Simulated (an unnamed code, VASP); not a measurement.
## Two plane-wave programs on In

Contents of INCAR:

```
ALGO = Normal ; EDIFF = 1E-6
ENCUT = 520 ; GGA = PE
ISIF = 2 ; ISMEAR = -1
LASPH = T ; LCHARG = F
LREAL = F ; LWAVE = F
NBANDS = 20 ; NELM = 100
PREC = Accurate ; SIGMA = 0.05
```

KPOINTS

```
k-points
0
Gamma
  8 8 8
```

Contents of POSCAR:

```
In
1.0
    0.0000000000      3.2520696876      3.2520696876
    3.2520696876      0.0000000000      3.2520696876
    3.2520696876      3.2520696876      0.0000000000
In
2
Direct
   -0.2825000000     -0.0725000000     -0.0725000000
    0.2825000000      0.0725000000      0.0725000000
```

Input for the unnamed code:

```yaml
crystal:
  lattice:
    - [0.0, 3.2520696876, 3.2520696876]
    - [3.2520696876, 0.0, 3.2520696876]
    - [3.2520696876, 3.2520696876, 0.0]
  atoms:
    - { symbol: In, position: [-0.2825, -0.0725, -0.0725] }
    - { symbol: In, position: [0.2825, 0.0725, 0.0725] }
kpoints:
  mp_grid: { grid: [8, 8, 8] }
scf:
  occupations: { method: fermi_dirac, width: 0.05 }
hamiltonian:
  xc: pbe
  pseudopotentials: { kind: paw }
output:
  forces: true
  stress: true
  eigenvalues: true
  populations: true
  write_density: true
  write_potential: true
  elf: true
  volumetric_format: npy
```

Change from the starting cell: shortest bond scaled by 0.58, PAW files.

Alike in both runs: task single point; functional PBE; k mesh 8 × 8 × 8; occupations fermi-dirac, width 0.05 eV; no spin polarisation.

|  | VASP | unnamed code |
| --- | --- | --- |
| version | VASP 6.6.1 | unnamed code |
| potentials or method | VASP PAW PBE potentials, release 64 (In_d) | PAW with the unnamed code's default frozen-core files, scalar-relativistic |
| plane-wave cutoff (eV) | 520 | 420 |
| valence electrons in the cell | 26 | 26 |

```tsv
	VASP	unnamed code	unnamed code less VASP
pressure (GPa)	60.7	86.9	+26.18
largest component of the traceless stress (GPa)	64.29	91.13	+26.836
rms of the force components (eV/Å)	29.898	41.982	+12.0843
```

Atom by atom the forces differ by 12.084 eV/Å (rms over components).

Caveats: the cell as given lies far from equilibrium; so large a pressure means that the cell lies far from this level's equilibrium, or that cutoff or potentials fall short (VASP); forces of over 1 eV/Å show positions far from the minimum, so gaps and moduli don't describe the material at rest.

Run times:

|  | unnamed code | VASP |
| --- | --- | --- |
| wall time | 7.6 s | not given |
| run on | 1 thread | 1 core |
| processor | Arm Neoverse V1 | Intel Xeon Platinum 8488C (Sapphire Rapids) |
| launch command | `dft run input.yaml --threads 1 --pin off --max-ram 2048MiB --backend cpu --events-out ev --progress --plain --runs-dir out` | `mpirun -np 1 vasp_std > vasp.out` |

Each time is that of a single run on a shared host, so it is rough. A run may also have computed things that aren't shown. The unnamed code was a development build.
